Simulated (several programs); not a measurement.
# What each method gives for BiTeBr (Janus 2H monolayer)

A free-standing Janus 2H monolayer of BiTeBr, relaxed with r2SCAN in the unnamed code, was computed with several methods. The sheet's in-plane cell has a = 4.201 Å, b = 4.201 Å (γ = 120.0°), and its outermost atoms lie 3.84 Å apart along the normal. Bi has 3 Te at 3.04 Å and 3 Br at 3.14 Å; Te has 3 Bi at 3.04 Å; Br has 3 Bi at 3.14 Å. (Calculated; spin-unpolarised; the phase may be known or hypothetical.)

```
CELL_PARAMETERS angstrom
4.20054 0.00000 0.00000
-2.10027 3.63777 0.00000
0.00000 0.00000 31.02867
ATOMIC_POSITIONS crystal
Bi 0.33333 0.66667 0.29179
Te 0.66667 0.33333 0.35102
Br 0.66667 0.33333 0.22735
```
Two periodic directions, a and b.

Gaps and times are for a single point on this cell. Times are rough, from shared hosts (Arm Neoverse V1; Arm Neoverse V2), and each method has its own mesh and cell size. PM6 (MOPAC), PM7 (MOPAC), GFN1-xTB (tblite), GFN2-xTB (tblite) treat a cluster of cells at its zone centre, which samples few k points: where these miss a band edge, the gap comes out too large for that reason alone. Gaps from k meshes are read at a limited set of points (mesh, symmetry points, PBE's band edges), so each method's own least gap may be somewhat smaller. xTB and the PM methods were fitted mostly to molecules, and can miss a solid's gap by electronvolts. Minimal bases can be far off for gaps. Times of the plane-wave rungs are withheld (a dash), since they come from other jobs, hosts and meshes; the meshes of hybrids and Hartree-Fock don't converge their gaps to the digits shown. GLLB-SC's gap includes the derivative discontinuity. d marks a direct gap, i an indirect one (no mark: not told apart).

```csv
method,kind,gap (eV),atoms computed,processor time
PM6 (MOPAC),semi-empirical,5.23,cluster,–
PM7 (MOPAC),semi-empirical,6.35,cluster,–
GFN1-xTB (tblite),tight binding,2.69,cluster,–
GFN2-xTB (tblite),tight binding,2.42,cluster,–
PBE/single zeta (GPAW),small basis,2.05 i,3,–
"light PBE (260 eV, its own mesh)",light plane-wave,1.86 i,3,7.8 s
PBE,semilocal,1.85 i,3,–
LDA,semilocal,1.77 i,3,–
r2SCAN,semilocal,2.09 i,3,–
GLLB-SC (GPAW),model potential,2.96,3,–
PBE+SOC,semilocal,0.85 d,3,–
HSE06,hybrid,2.42 i,3,–
LC-ωPBE,hybrid,6.52 i,3,–
PBE0,hybrid,3.08 i,3,–
r2SCANh,hybrid,2.54 i,3,–
```

Against HSE06 (2.42 eV) the nearest gap at the points sampled is that of GFN2-xTB (tblite) (0.00 eV) and the farthest that of LC-ωPBE (+4.10 eV). HSE06 is only a yardstick of convenience, and nearness to it can be luck.

Only the rows marked +SOC include spin-orbit coupling.
